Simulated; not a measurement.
Molecular dynamics on a 1×1×1 supercell (4 atoms) of AlBP2 (ordering on zincblende), relaxed with r2SCAN. Forces come from r2SCAN in a plane-wave code: constant energy and volume (NVE), velocities drawn at 100 K, steps of 1.5 fs. Spin polarisation is off, nuclei are classical, and the run is far too short for thermal averages. The structure comes from a prototype and may be hypothetical.

```yaml
crystal:
  lattice:
    - [1.7646833262, 1.0188403934, 5.9504098107]
    - [-1.7646833262, 1.0188403934, 5.9504098107]
    - [0.0, -2.0376807868, 5.9504098107]
  atoms:
    - { symbol: B, position: [0.9979405364, -0.0020594636, -0.0020594636] }
    - { symbol: Al, position: [0.4987257358, 0.4987257358, 0.4987257358] }
    - { symbol: P, position: [0.3659441995, 0.3659441995, 0.3659441995] }
    - { symbol: P, position: [0.8873895281, 0.8873895281, 0.8873895281] }
kpoints:
  mp_grid: { grid: [4, 4, 4] }
hamiltonian:
  xc: r2scan
scf:
  occupations: { method: fermi_dirac, width: 0.02 }
md:
  ensemble: nve
  temperature: 100
  timestep: 1.5
  n_steps: 20
  initial_velocities: maxwell_boltzmann
  seed: 7814
```

Run as `dft run input.yaml --threads 4 --pin off --max-ram 3686MiB --backend cpu --events-out ev --progress --plain --runs-dir out`. It took 36 s on 4 threads of Arm Neoverse V1, with other jobs on the host; peak host memory 0.53 GiB.

```csv
step,t (fs),T (K),free energy F from step 0 (meV/atom),kinetic energy (meV/atom),largest force (eV/Å)
0,0,100,0.0,9.7,0.05
1,1.5,99,0.1,9.6,0.10
2,3,94,0.6,9.1,0.20
3,4.5,87,1.3,8.4,0.31
4,6,77,2.2,7.5,0.41
5,7.5,67,3.2,6.5,0.50
6,9,56,4.2,5.5,0.58
7,10.5,47,5.2,4.6,0.64
8,12,39,5.9,3.8,0.69
9,13.5,35,6.4,3.4,0.72
10,15,33,6.5,3.2,0.73
11,16.5,34,6.4,3.3,0.72
12,18,39,6.0,3.7,0.69
13,19.5,45,5.4,4.4,0.64
14,21,53,4.6,5.1,0.59
15,22.5,61,3.8,5.9,0.52
16,24,68,3.1,6.6,0.44
17,25.5,74,2.6,7.1,0.36
18,27,77,2.2,7.5,0.29
19,28.5,78,2.1,7.6,0.23
20,30,76,2.3,7.4,0.21
```

The temperature starts at 100 K, is lowest at step 10 (33 K, 15 fs) and ends at 76 K. The atoms start on their lattice sites with kinetic energy alone, so much of it first passes into potential energy. The conserved energy stays within 0.04 meV an atom. By the last step the atoms have moved 0.05 Å in the root mean square, the drift of the whole cell taken out, 0.05 Å at most.

Positions (Å) and forces (eV/Å) at step 20:
```
B    1.710   1.013   5.911     0.142  -0.055   0.041
Al   0.038   0.011   8.906    -0.065  -0.071  -0.029
P   -0.050  -0.013   6.523     0.013   0.083   0.170
P    0.037   0.006  15.849    -0.090   0.043  -0.181
```
